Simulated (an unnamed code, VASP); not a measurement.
# Cross-check of AlGaP2 (generalised stacking fault on (111) (glide set) of a GaP-AlP solid solution) between VASP and the unnamed code

One calculation is typed for both programs; each brings its own data sets. How far apart do they land? Of the first pair: The cell is taken from a series of runs on this material, whose earlier steps may have relaxed, scaled, displaced or heated it; both programs get it as it stands.

Main program and level: unnamed code; plane waves, with VASP 6.6.1 beside it; PBE.

### 1. Set-up

The cell holds 72 atoms: 18 Al, 36 P and 18 Ga. Its edges and angles: a = 6.683 Å, b = 11.576 Å, c = 19.111 Å, α = 90.0°, β = 88.3°, γ = 90.0°. As first built, before any earlier steps moved the atoms or strained the cell (in the runner's words): zinc-blende GaP (a = 5.4569 A), cell with z along [111], 1 x 3 x 2 periods; the third cell vector is tilted by 0.083 of 1/2[11-2] and lengthened by 0.2 A, so the cell holds one fault (glide set); displaced by a Gaussian of 0.01 A; 18 of 36 Ga sites given to Al at random (lattice constant by Vegard's rule between GaP and AlP). The structure's axis is c.

### 2. The unnamed code: single point, PBE, pair 1

The unnamed code runs on its default PAW (the set named soft_2) files.

With cell and atoms fixed, the geometry can't cause a difference; cores, projectors, grids and the points listed under the comparison can.

Input file input.yaml:

```yaml
crystal:
  lattice:
    - [6.68331, 0.0, 0.0]
    - [0.0, 11.57583, 0.0]
    - [0.55692, 0.0, 19.10326]
  atoms:
    - { symbol: Al, position: [0.4981, 0.16469, 0.0197] }
    - { symbol: P, position: [0.49127, 0.16679, 0.14378] }
    - { symbol: Ga, position: [0.81649, 0.16707, 0.18567] }
    - { symbol: P, position: [0.81024, 0.16841, 0.30947] }
    - { symbol: Ga, position: [0.99928, 0.00086, 0.0202] }
    - { symbol: P, position: [0.984, 0.99994, 0.14529] }
    - { symbol: Al, position: [0.31877, 0.00026, 0.18533] }
    - { symbol: P, position: [0.30674, 0.99992, 0.30897] }
    - { symbol: Ga, position: [0.63588, 0.00057, 0.35109] }
    - { symbol: P, position: [0.62711, 0.99819, 0.47508] }
    - { symbol: Al, position: [0.4975, 0.50025, 0.01993] }
    - { symbol: P, position: [0.48782, 0.50019, 0.14412] }
    - { symbol: Ga, position: [0.81607, 0.49929, 0.18554] }
    - { symbol: P, position: [0.80763, 0.49907, 0.30821] }
    - { symbol: Al, position: [0.99958, 0.33292, 0.0212] }
    - { symbol: P, position: [0.98661, 0.3325, 0.14419] }
    - { symbol: Ga, position: [0.31751, 0.33346, 0.18511] }
    - { symbol: P, position: [0.30819, 0.33304, 0.30974] }
    - { symbol: Al, position: [0.63731, 0.33354, 0.34983] }
    - { symbol: P, position: [0.63003, 0.33383, 0.47335] }
    - { symbol: Ga, position: [0.1383, 0.16518, 0.34972] }
    - { symbol: P, position: [0.12727, 0.16589, 0.47316] }
    - { symbol: Ga, position: [0.4548, 0.16698, 0.51505] }
    - { symbol: P, position: [0.44572, 0.16713, 0.63881] }
    - { symbol: Al, position: [0.77826, 0.16577, 0.67972] }
    - { symbol: P, position: [0.76451, 0.16812, 0.80432] }
    - { symbol: Ga, position: [0.95707, 0.99898, 0.51551] }
    - { symbol: P, position: [0.94539, 0.00038, 0.63795] }
    - { symbol: Al, position: [0.27711, 0.99979, 0.68001] }
    - { symbol: P, position: [0.26632, 0.99964, 0.80309] }
    - { symbol: Ga, position: [0.5975, 0.00029, 0.84556] }
    - { symbol: P, position: [0.58644, 0.99913, 0.9693] }
    - { symbol: Ga, position: [0.49809, 0.83227, 0.02075] }
    - { symbol: P, position: [0.48784, 0.83227, 0.14452] }
    - { symbol: Al, position: [0.8191, 0.834, 0.18553] }
    - { symbol: P, position: [0.80681, 0.83366, 0.3098] }
    - { symbol: Ga, position: [0.9983, 0.66708, 0.0211] }
    - { symbol: P, position: [0.98841, 0.66769, 0.14438] }
    - { symbol: Al, position: [0.31534, 0.66656, 0.18487] }
    - { symbol: P, position: [0.30851, 0.66552, 0.30996] }
    - { symbol: Al, position: [0.64173, 0.66677, 0.35088] }
    - { symbol: P, position: [0.6275, 0.66695, 0.47434] }
    - { symbol: Ga, position: [0.13913, 0.4993, 0.34953] }
    - { symbol: P, position: [0.12757, 0.49988, 0.47545] }
    - { symbol: Al, position: [0.45586, 0.49997, 0.51595] }
    - { symbol: P, position: [0.44674, 0.50024, 0.63909] }
    - { symbol: Al, position: [0.77615, 0.49908, 0.68094] }
    - { symbol: P, position: [0.76547, 0.50033, 0.80384] }
    - { symbol: Al, position: [0.95702, 0.33394, 0.51502] }
    - { symbol: P, position: [0.94763, 0.3328, 0.63998] }
    - { symbol: Al, position: [0.277, 0.33503, 0.67968] }
    - { symbol: P, position: [0.2679, 0.33295, 0.80581] }
    - { symbol: Ga, position: [0.59525, 0.3315, 0.84581] }
    - { symbol: P, position: [0.58895, 0.33201, 0.96894] }
    - { symbol: Al, position: [0.09475, 0.16751, 0.84539] }
    - { symbol: P, position: [0.08513, 0.16751, 0.96848] }
    - { symbol: Al, position: [0.1344, 0.83139, 0.35079] }
    - { symbol: P, position: [0.12686, 0.83433, 0.47359] }
    - { symbol: Al, position: [0.45487, 0.83207, 0.51549] }
    - { symbol: P, position: [0.44514, 0.83381, 0.63928] }
    - { symbol: Ga, position: [0.77473, 0.83262, 0.68084] }
    - { symbol: P, position: [0.76435, 0.83534, 0.80375] }
    - { symbol: Ga, position: [0.95425, 0.66741, 0.51579] }
    - { symbol: P, position: [0.94752, 0.66631, 0.6391] }
    - { symbol: Ga, position: [0.27823, 0.66597, 0.67865] }
    - { symbol: P, position: [0.26436, 0.66618, 0.8038] }
    - { symbol: Ga, position: [0.59704, 0.66634, 0.84504] }
    - { symbol: P, position: [0.58682, 0.66693, 0.96825] }
    - { symbol: Ga, position: [0.09749, 0.50025, 0.84606] }
    - { symbol: P, position: [0.08499, 0.49922, 0.97104] }
    - { symbol: Al, position: [0.09915, 0.83486, 0.84413] }
    - { symbol: P, position: [0.08552, 0.83301, 0.96964] }
kpoints:
  mp_grid: { grid: [2, 1, 1] }
hamiltonian:
  xc: pbe
scf:
  occupations: { method: gaussian, width: 0.05 }
output:
  forces: true
```

Run with:

```console
> dft run input.yaml --threads 4 --pin off --max-ram 15872MiB --backend cpu --events-out ev --progress --plain --runs-dir out
```

Numbers of over 12 decimals in the logs are rounded to 6 here.

Output:

```text
Engine: dft, aarch64-unknown-linux-gnu
Pseudopotentials: kind: paw
Pseudopotential: Al, paw, valence charge 3, recommended cutoff 420 eV (normal), Al.paw
Pseudopotential: P, paw, valence charge 5, recommended cutoff 420 eV (normal), P.paw
Pseudopotential: Ga, paw, valence charge 13, recommended cutoff 420 eV (normal), Ga.paw
Functional definition: PBE
  parameter kappa = 0.804
  parameter beta = 0.066725
  exchange = pbe_x(kappa = kappa, mu = beta*pi^2/3)
  correlation = pbe_c(beta = beta)
Crystal: 72 atoms, lattice volume = 1477.921 Å³
Basis set: ecut = 420 eV, 28917 PW (Γ), exchange–correlation on 90×160×256 points (8 copies of the dense FFT grid, shifted against one another)
Bands: 306, of which v1, the nominal top of the filled ones, is band 234 counted from 1 (233 counted from 0)
Symmetry: 1 space group operations
Space group: P1 (ITA 1), of the structure as read, at distance tolerance 1.1e-4 Å
k-points: 2
Non-local potential: Al, projectors of the file, l = 0: 2, l = 1: 2, l = 2: 1
Non-local potential: P, projectors of the file, l = 0: 2, l = 1: 2, l = 2: 2
Non-local potential: Ga, projectors of the file, l = 0: 2, l = 1: 2, l = 2: 3, l = 3: 1
PAW form: soft (Blöchl's): semilocal exchange-correlation on the pseudo side does not see the compensation charge
PAW one-centre angular grid: Al, 110 points (default); XC on 64 Gauss nodes
PAW one-centre angular grid: P, 110 points (default); XC on 64 Gauss nodes
PAW one-centre angular grid: Ga, 590 points (default); XC on 64 Gauss nodes
Initial density: superposition of atomic densities (neutral atoms: chi_scale 0, normalization atom), corrected by the library's trained network
Initial wavefunctions: pseudopotential atomic-orbital guess
Functional: x = pbe(κ = 0.804, μ = 0.219515), c = pbe(β = 0.066725)
SCF iter   1: F=—  HF=-105004.550736 eV  |F-HF|=—  |Δ(HF+E_count)|=         —  Δρ=2.08e-3  dr2=1.97e-1  ethr=1.77e-3  ⟨swp⟩=8.5  Hψ=2973  notcnv=0  defer=26
preconditioner: auto → Resta (q_TF=auto, 2.252 Å⁻¹)  ε∞=4.0  [insulator: Δε(μ)=0.632 eV  Ē_g=12.094 eV  σ=0.050 eV  W_gap=1.00  n_scr=288 (ndim 8)  ℏωp=20.9 eV  f_vac=0.000  D(μ)=0.00/eV (n_scr^D=0)  ε∞_Penn≈4.0]
SCF iter   2: F=—  HF=-105004.491497 eV  |F-HF|=—  |Δ(HF+E_count)|=   5.92e-2  Δρ=1.23e-3  dr2=2.39e-2  ethr=4.21e-5  ⟨swp⟩=2.0  Hψ=1184  notcnv=0  defer=94
SCF iter   3: F=—  HF=-105004.488881 eV  |F-HF|=—  |Δ(HF+E_count)|=   2.62e-3  Δρ=6.14e-4  dr2=6.01e-3  ethr=5.11e-6  ⟨swp⟩=2.0  Hψ=956  notcnv=0  defer=31
automatic band count: iteration 3 solves 271 bands in place of 306: the levels show a gap, and the empty bands left out lie too high to hold charge; the band table lists the bands solved (type scf.n_extra_bands for more)
SCF iter   4: F=—  HF=-105004.489090 eV  |F-HF|=—  |Δ(HF+E_count)|=   2.09e-4  Δρ=2.00e-4  dr2=6.75e-4  ethr=1.29e-6  ⟨swp⟩=2.0  Hψ=956  notcnv=0  defer=31
SCF iter   5: F=—  HF=-105004.488937 eV  |F-HF|=—  |Δ(HF+E_count)|=   1.53e-4  Δρ=7.08e-5  dr2=8.71e-5  ethr=1.44e-7  ⟨swp⟩=2.0  Hψ=956  notcnv=0  defer=31
SCF iter   6: F=—  HF=-105004.488301 eV  |F-HF|=—  |Δ(HF+E_count)|=   6.35e-4  Δρ=2.03e-5  dr2=1.34e-5  ethr=1.86e-8  ⟨swp⟩=2.0  Hψ=956  notcnv=0  defer=31
SCF iter   7: F=—  HF=-105004.488305 eV  |F-HF|=—  |Δ(HF+E_count)|=   3.64e-6  Δρ=6.87e-6  dr2=1.35e-6  ethr=2.87e-9  ⟨swp⟩=2.5  Hψ=980  notcnv=0  defer=34
SCF iter   8: F=—  HF=-105004.488306 eV  |F-HF|=—  |Δ(HF+E_count)|=   6.15e-7  Δρ=2.57e-6  dr2=1.36e-7  ethr=2.89e-10  ⟨swp⟩=3.0  Hψ=977  notcnv=0  defer=34
SCF iter   9: F=-105004.488306 eV  HF=-105004.488306 eV  |F-HF|=3.73e-8  |Δ(HF+E_count)|=   9.86e-8  Δρ=1.25e-6  dr2=2.55e-8  ethr=2.14e-11  ⟨swp⟩=4.0  Hψ=1827  notcnv=0
SCF 1 converged in 9 iterations: F = -105004.488306 eV  dr2 = 2.55e-8
  greatest PAW one-centre occupation: 0.995 electrons in one spin orbital (limit 2), on the Ga atom at site 4 (counted from 0), in its partial waves of l = 2
SCF converged after 9 iterations
Free energy (F): -105004.488306 eV
Harris-Foulkes:  -105004.488306 eV  (|F-HF|=3.73e-8)
Internal energy: -105004.488306 eV  (E = F + TS)
E sigma→0 (E₀):  -105004.488306 eV
Fermi energy:    7.251751 eV
--- Per-component energies (eV) ---
  E_band       = -1160.128968
  E_kinetic    = 5047.507331
  E_local      = -48289.331281  (includes V_loc(G=0)·N_el)
  E_nonlocal   = 9066.733595
  E_hartree    = 22265.282717
  E_xc         = -4180.007277
  E_vxc        = -3761.114535  (∫ρ·V_xc dr)
  E_paw        = -64720.088071  (= ΣΔE_a)
  E_vpaw       = -7754.490906  (= ΣTr[D̂ρ^β])
  E_aug_tail   = -0.001917  (compensation charges beyond the density's cutoff)
  E_ewald      = -24194.583403
  E_smearing   = -0.000000  (= −TS)
  E_closure    = 0.000000  (closes the sum)
  Σ components = -105004.488306   (vs F -105004.488306, Δ=0.00e0)
--- Forces (eV/Å), atoms counted from 1 ---
  atom   1  Al    -1.49167242     0.29507221     0.14703025
  atom   2  P     -0.39395485    -0.03479435    -0.17405866
  atom   3  Ga     0.13060708    -0.05351908     0.16862411
  atom   4  P     -0.26545821    -0.26089769    -0.08192407
  atom   5  Ga    -1.34161745    -0.08497648     0.29286999
  atom   6  P      0.27777193     0.14168828    -0.37050009
  atom   7  Al    -0.05837514     0.00993256    -0.06187897
  atom   8  P      0.00696952    -0.26008543    -0.08271990
  atom   9  Ga     0.06777867     0.13537246     0.08061140
  atom  10  P     -0.09170900     0.20523891    -0.12203847
  atom  11  Al    -1.48959719    -0.15906636    -0.00565031
  atom  12  P     -0.14862453     0.03162384    -0.23803392
  atom  13  Ga     0.14444283     0.11400312    -0.11131850
  atom  14  P      0.02221260     0.14814899     0.19466609
  atom  15  Al    -1.62404242    -0.12195228     0.12973044
  atom  16  P      0.06178439     0.10152634    -0.10699438
  atom  17  Ga     0.03003014    -0.05875432     0.13198862
  atom  18  P      0.04407588    -0.10752599    -0.26606900
  atom  19  Al     0.05389628     0.01471716     0.10997730
  atom  20  P     -0.22803161    -0.00463325     0.04926129
  atom  21  Ga     0.02281939     0.13145910     0.14125362
  atom  22  P     -0.12428594     0.10165841     0.06981783
  atom  23  Ga     0.16667122    -0.06774321    -0.01258990
  atom  24  P      0.07934718     0.04395004     0.05200546
[...]
atom  65  Ga    -0.16132064     0.12577548     0.39904082
  atom  66  P      0.12385365     0.06916060    -0.11489544
  atom  67  Ga    -0.14706362     0.15543123     0.07652746
  atom  68  P      1.39762288    -0.03771989     0.01819352
  atom  69  Ga    -0.14500453    -0.02400690     0.23268911
  atom  70  P      1.71132120     0.31202389    -0.34999259
  atom  71  Al    -0.28139401    -0.19917861     0.39528466
  atom  72  P      1.52249771     0.12542881    -0.45590099
  max |Σ_I F_I| component: 3.12e-5 eV/Å
```

The job ended after 24 s (4 threads of Arm Neoverse V1, shared host; peak memory 4.5 GiB).

Reading the cycles: dr2 is the Hartree energy of the density residual (eV), the measure of convergence; HF is the Harris–Foulkes estimate of the energy, which meets the free energy F at convergence.

### 3. VASP: single point, PBE, pair 1

The same cell, functional, mesh and smearing now go to VASP, with its own data sets.

Lines of VASP's logs that name or quote its potential files are left out.

Input file INCAR:

```
SYSTEM = AlGaP2
PREC = Accurate
ENCUT = 400
EDIFF = 1E-06
NELM = 120
ISMEAR = 0
SIGMA = 0.05
LREAL = Auto
ALGO = Normal
GGA = PE
NBANDS = 288
LORBIT = 11
LWAVE = .FALSE.
LCHARG = .FALSE.
ISIF = 2
LASPH = .TRUE.
GGA_COMPAT = .FALSE.
EFERMI = MIDGAP
KPAR = 2
```

Input file POSCAR:

```
AlGaP2
1.0
    6.6833100000      0.0000000000      0.0000000000
    0.0000000000     11.5758300000      0.0000000000
    0.5569200000      0.0000000000     19.1032600000
Al P Ga
18 36 18
Direct
    0.4981000000      0.1646900000      0.0197000000
    0.3187700000      0.0002600000      0.1853300000
    0.4975000000      0.5002500000      0.0199300000
    0.9995800000      0.3329200000      0.0212000000
    0.6373100000      0.3335400000      0.3498300000
    0.7782600000      0.1657700000      0.6797200000
    0.2771100000      0.9997900000      0.6800100000
    0.8191000000      0.8340000000      0.1855300000
    0.3153400000      0.6665600000      0.1848700000
    0.6417300000      0.6667700000      0.3508800000
    0.4558600000      0.4999700000      0.5159500000
    0.7761500000      0.4990800000      0.6809400000
    0.9570200000      0.3339400000      0.5150200000
    0.2770000000      0.3350300000      0.6796800000
    0.0947500000      0.1675100000      0.8453900000
    0.1344000000      0.8313900000      0.3507900000
    0.4548700000      0.8320700000      0.5154900000
    0.0991500000      0.8348600000      0.8441300000
    0.4912700000      0.1667900000      0.1437800000
    0.8102400000      0.1684100000      0.3094700000
    0.9840000000      0.9999400000      0.1452900000
    0.3067400000      0.9999200000      0.3089700000
    0.6271100000      0.9981900000      0.4750800000
    0.4878200000      0.5001900000      0.1441200000
    0.8076300000      0.4990700000      0.3082100000
    0.9866100000      0.3325000000      0.1441900000
    0.3081900000      0.3330400000      0.3097400000
    0.6300300000      0.3338300000      0.4733500000
    0.1272700000      0.1658900000      0.4731600000
    0.4457200000      0.1671300000      0.6388100000
    0.7645100000      0.1681200000      0.8043200000
    0.9453900000      0.0003800000      0.6379500000
    0.2663200000      0.9996400000      0.8030900000
    0.5864400000      0.9991300000      0.9693000000
    0.4878400000      0.8322700000      0.1445200000
    0.8068100000      0.8336600000      0.3098000000
    0.9884100000      0.6676900000      0.1443800000
    0.3085100000      0.6655200000      0.3099600000
    0.6275000000      0.6669500000      0.4743400000
    0.1275700000      0.4998800000      0.4754500000
    0.4467400000      0.5002400000      0.6390900000
    0.7654700000      0.5003300000      0.8038400000
    0.9476300000      0.3328000000      0.6399800000
    0.2679000000      0.3329500000      0.8058100000
    0.5889500000      0.3320100000      0.9689400000
    0.0851300000      0.1675100000      0.9684800000
    0.1268600000      0.8343300000      0.4735900000
    0.4451400000      0.8338100000      0.6392800000
    0.7643500000      0.8353400000      0.8037500000
    0.9475200000      0.6663100000      0.6391000000
    0.2643600000      0.6661800000      0.8038000000
    0.5868200000      0.6669300000      0.9682500000
    0.0849900000      0.4992200000      0.9710400000
    0.0855200000      0.8330100000      0.9696400000
    0.8164900000      0.1670700000      0.1856700000
    0.9992800000      0.0008600000      0.0202000000
    0.6358800000      0.0005700000      0.3510900000
    0.8160700000      0.4992900000      0.1855400000
    0.3175100000      0.3334600000      0.1851100000
    0.1383000000      0.1651800000      0.3497200000
    0.4548000000      0.1669800000      0.5150500000
    0.9570700000      0.9989800000      0.5155100000
    0.5975000000      0.0002900000      0.8455600000
    0.4980900000      0.8322700000      0.0207500000
    0.9983000000      0.6670800000      0.0211000000
    0.1391300000      0.4993000000      0.3495300000
    0.5952500000      0.3315000000      0.8458100000
    0.7747300000      0.8326200000      0.6808400000
    0.9542500000      0.6674100000      0.5157900000
    0.2782300000      0.6659700000      0.6786500000
    0.5970400000      0.6663400000      0.8450400000
    0.0974900000      0.5002500000      0.8460600000
```

Input file KPOINTS:

```
Automatic mesh
0
Gamma
2 1 1
0 0 0
```

PAW data sets: Al, P and Ga_d (PBE family, release 64).

Run with:

```console
> mpirun -np 8 vasp_std
```

Output:

```text
[banner, memory and clock lines left out]
running    8 mpi-ranks, on    1 nodes
[...]
|                                                                             |
|           W    W    AA    RRRRR   N    N  II  N    N   GGGG   !!!           |
|           W    W   A  A   R    R  NN   N  II  NN   N  G    G  !!!           |
|           W    W  A    A  R    R  N N  N  II  N N  N  G       !!!           |
|           W WW W  AAAAAA  RRRRR   N  N N  II  N  N N  G  GGG   !            |
|           WW  WW  A    A  R   R   N   NN  II  N   NN  G    G                |
|           W    W  A    A  R    R  N    N  II  N    N   GGGG   !!!           |
|                                                                             |
|     For optimal performance we recommend to set                             |
|       NCORE = 2 up to number-of-cores-per-socket                            |
|     NCORE specifies how many cores store one orbital (NPAR=cpu/NCORE).      |
|     This setting can greatly improve the performance of VASP for DFT.       |
|     The default, NCORE=1 might be grossly inefficient on modern             |
|     multi-core architectures or massively parallel machines. Do your        |
|     Unfortunately you need to use the default for GW and RPA                |
|     calculations (for HF NCORE is supported but not extensively tested      |
|     yet).                                                                   |
|                                                                             |

 LDA part: xc-table for (Slater+PW92), standard interpolation
 POSCAR, INCAR and KPOINTS ok, starting setup
[...]
entering main loop
       N       E                     dE             d eps       ncg     rms          rms(c)
DAV:   1     0.422684469065E+04    0.42268E+04   -0.15131E+05  1152   0.163E+03
DAV:   2     0.505808809532E+03   -0.37210E+04   -0.35979E+04  1320   0.435E+02
DAV:   3    -0.266446479941E+03   -0.77226E+03   -0.70811E+03  1456   0.174E+02
DAV:   4    -0.352040473370E+03   -0.85594E+02   -0.84039E+02  1560   0.512E+01
[...]
DAV:  16    -0.343535679196E+03   -0.11571E-04   -0.10052E-04  1488   0.453E-02    0.588E-03
DAV:  17    -0.343535680563E+03   -0.13674E-05   -0.12738E-05  1304   0.126E-02    0.387E-03
DAV:  18    -0.343535680300E+03    0.26253E-06   -0.15440E-06   856   0.739E-03
   1 F= -.34353568E+03 E0= -.34353568E+03  d E =-.808064E-12
```

Parts of OUTCAR (step 3):

```text
 POSITION                                       TOTAL-FORCE (eV/Angst)
 -----------------------------------------------------------------------------------
      3.33993      1.90642      0.37633        -1.486677      0.293999      0.144259
      2.23365      0.00301      3.54041        -0.056589      0.010036     -0.061096
      3.33605      5.79081      0.38073        -1.485053     -0.158305     -0.009379
      6.69231      3.85383      0.40499        -1.619426     -0.122356      0.126557
      4.45417      3.86100      6.68289         0.053996      0.015099      0.110930
      5.57990      1.91893     12.98487        -0.209263      0.084988      0.166410
      2.23072     11.57340     12.99041        -0.180965      0.110371     -0.036202
      5.57762      9.65424      3.54423        -0.145108     -0.126208      0.114200
      2.21047      7.71599      3.53162         0.212704     -0.054634      0.245117
      4.48429      7.71842      6.70295        -0.194425     -0.124201     -0.033949
      3.33400      5.78757      9.85633         0.187482     -0.024825     -0.113204
      5.56648      5.77727     13.00817         0.067169      0.096463     -0.058283
      6.68289      3.86563      9.83856         0.096645     -0.184381      0.181605
      2.22980      3.87825     12.98410         0.015986     -0.200609      0.412158
[...]
-----------------------------------------------------------------------------------
    total drift:                                0.000100     -0.007197      0.001016

  FREE ENERGIE OF THE ION-ELECTRON SYSTEM (eV)
  ---------------------------------------------------
  free  energy   TOTEN  =      -343.5356803004 eV

  energy  without entropy=     -343.5356803004  energy(sigma->0) =     -343.53568030
```

The run ends at a pressure of 2.43 GPa, with forces up to 1.8 eV/Å.

[end of part 1 of 3]

[Lines on the potential files, build, host, timing and source positions are cut from VASP's logs without a mark.]

[Logs are printed without paths, hosts, clocks, repeated set-up lines and the standing remarks that a program may print on its own settings, such as how far it seeks lower states.]

[Hosts, paths, dates, database ids (printed as entryN), source tags and the programs' standing remarks are cut or masked in the printed files.]

[VASP runs that did not converge can be left out without a line of their own.]
